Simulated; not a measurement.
The calculation used DFT PBE, scalar-relativistic, plane waves, PAW. All cells share a 420 eV cutoff and Γ-centred k meshes spaced about 0.3 Å⁻¹ or finer (0.25 for metals, 2π included). No spin polarisation.

These are static total energies at zero pressure.

Two relaxed structures of Cd2TeSe5:

A.

```xyz
8
Lattice="4.1568 -2.8475 0.0000 4.1568 2.8475 0.0000 -0.6584 0.0000 8.3579" Properties=species:S:1:pos:R:3 pbc="T T T"
Cd    1.7040    0.0000    6.2368
Cd    5.9513    0.0000    2.1211
Te    0.0000    0.0000    0.0000
Se   -0.3292    0.0000    4.1789
Se    4.1568    0.0000    0.0000
Se    3.8276    0.0000    4.1789
Se    1.7062    0.0000    2.3720
Se    5.9490    0.0000    5.9859
```

B.

```xyz
8
Lattice="-3.8502 3.8502 3.4824 3.8502 -3.8502 3.4824 3.8502 3.8502 -3.4824" Properties=species:S:1:pos:R:3 pbc="T T T"
Cd    3.8502    0.0000    1.7412
Cd    0.0000    3.8502    1.7412
Te    0.0000    0.0000    0.0000
Se    5.2880    1.5158    0.0000
Se    2.3344    1.4377    3.4824
Se    1.5158    2.4125    0.0000
Se   -1.4377    2.3344    3.4824
Se    0.0000    0.0000    3.4824
```

Question: Which would you expect to be lower, and how large is the difference?

Answer: B is lower, by 40 meV/atom. A has space group C2/m (No. 12), 24.7 Å³/atom and no gap on its mesh; B has space group I4/m (No. 87), 25.8 Å³/atom and no gap. Counting Se atoms around Cd and Te (those within 1.25 times the shortest such distance or 1.15 times the sum of covalent radii; a plus sign parts nearer from farther groups), A has Cd 5, Te 4 and B has Cd 4, Te 4+2. The lower one is the more open, so pressure narrows the difference. In A, Cd has 5 Se at 2.78–2.96 Å and 1 Te at 3.17 Å; Te has 4 Se at 2.85–2.92 Å and 2 Cd at 3.17 Å; Se on a site of symmetry 2/m is surrounded by 4 Se at 2.72–2.85 Å and 2 Cd at 2.89 Å; 3 more sites not described. In B, Cd has 4 Se at 2.72 Å; around Te lie 4 Se at 2.85 Å and 2 Se at 3.48 Å; Se on a site of symmetry m is surrounded by 2 Cd at 2.72 Å, 1 Se at 2.74 Å and 1 Te at 2.85 Å; 1 more site not described. Both come from trial cells of a structure search.

Spin–orbit coupling, which can matter for Te, is left out. With atoms moved at random, B came back. A had no clear such test and can be a saddle point.

Wall time of the runs, where recorded: PBE cell relaxation (2 runs, 8 atoms), 2.5 to 6.9 min each on one thread; PBE phonon run, 17 min on 3 threads. They ran on Intel Xeon at 2.7 GHz. Launch command of the longest: `dft run input.yaml --threads 3 --pin off --max-ram 7680MiB --backend cpu --events-out ev --progress --plain --runs-dir out`. The times give a sense of scale, and aren't a controlled comparison. The hosts were shared, so the times are rough. The program was a development build.
